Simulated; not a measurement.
Theory: DFT PBE, scalar-relativistic, plane waves, PAW. All cells share a 420 eV cutoff and Γ-centred k meshes spaced at most about 0.3 Å⁻¹ (2π included). No spin polarisation in the final relaxations.

These are static total energies at zero pressure. All come from trial cells, and lower structures may exist.

Question: These unrelaxed guesses for SiGeO₄ are each relaxed within their symmetry. Order them by the energy at which they end, lowest first.
A.

```
Si Ge O
1.0
     4.64302    0.00000    0.00000
    -2.32151    4.02098    0.00000
     0.00000    0.00000    7.57730
Si Ge O
2 2 8
Direct
  0.66667 0.33333 0.93756
  0.33333 0.66667 0.06244
  0.33333 0.66667 0.43756
  0.66667 0.33333 0.56244
  0.00000 0.50000 0.00000
  0.50000 0.00000 0.50000
  0.50000 0.50000 0.50000
  0.50000 0.50000 0.00000
  0.66667 0.33333 0.75000
  0.33333 0.66667 0.25000
  0.00000 0.50000 0.50000
  0.50000 0.00000 0.00000
```

B.

```
Si Ge O
1.0
     3.30231   -3.30231    0.00000
     3.30231    3.30231    0.00000
     0.00000    0.00000    6.48606
Si Ge O
2 2 8
Cartesian
  5.2926 0.0000 3.2430
  1.3121 0.0000 0.0000
  3.3023 1.3121 1.6215
  3.3023 -1.3121 4.8645
  3.7388 2.1629 0.4547
  2.8658 -2.1629 3.6978
  2.8658 2.1629 2.7883
  2.1629 -0.4365 5.3193
  3.7388 -2.1629 6.0313
  2.1629 0.4365 1.1668
  4.4418 -0.4365 4.4098
  4.4418 0.4365 2.0762
```

C.

```
Si Ge O
1.0
     3.37460   -3.37460    0.00000
     3.37460    3.37460    0.00000
     0.00000    0.00000    3.10559
Si Ge O
1 1 4
Direct
  0.50000 0.50000 0.50000
  0.00000 0.00000 0.00000
  0.69300 0.30700 0.00000
  0.19300 0.19300 0.50000
  0.30700 0.69300 0.00000
  0.80700 0.80700 0.50000
```

Answer: B (ends in C222_1, 0 meV/atom), A (ends in P-3m1, 90 meV/atom), C (ends in Cmmm, 109 meV/atom).

With atoms moved at random, Cmmm came back. Other cells relaxed within their symmetry can be saddle points. Some types were kept out of the candidates beforehand, so the set may lack a known form.

Run times: 3 of the runs behind this (PBE cell relaxation; inputs of 6 to 12 atoms) took 43 s to 4.7 min of wall time each, on one thread of Intel Xeon at 2.7 GHz. Launch command: `dft run input.yaml --threads 1 --pin off --max-ram 2560MiB --backend cpu --events-out ev --progress --plain --runs-dir out`. The hosts were shared, and the program was a development build.
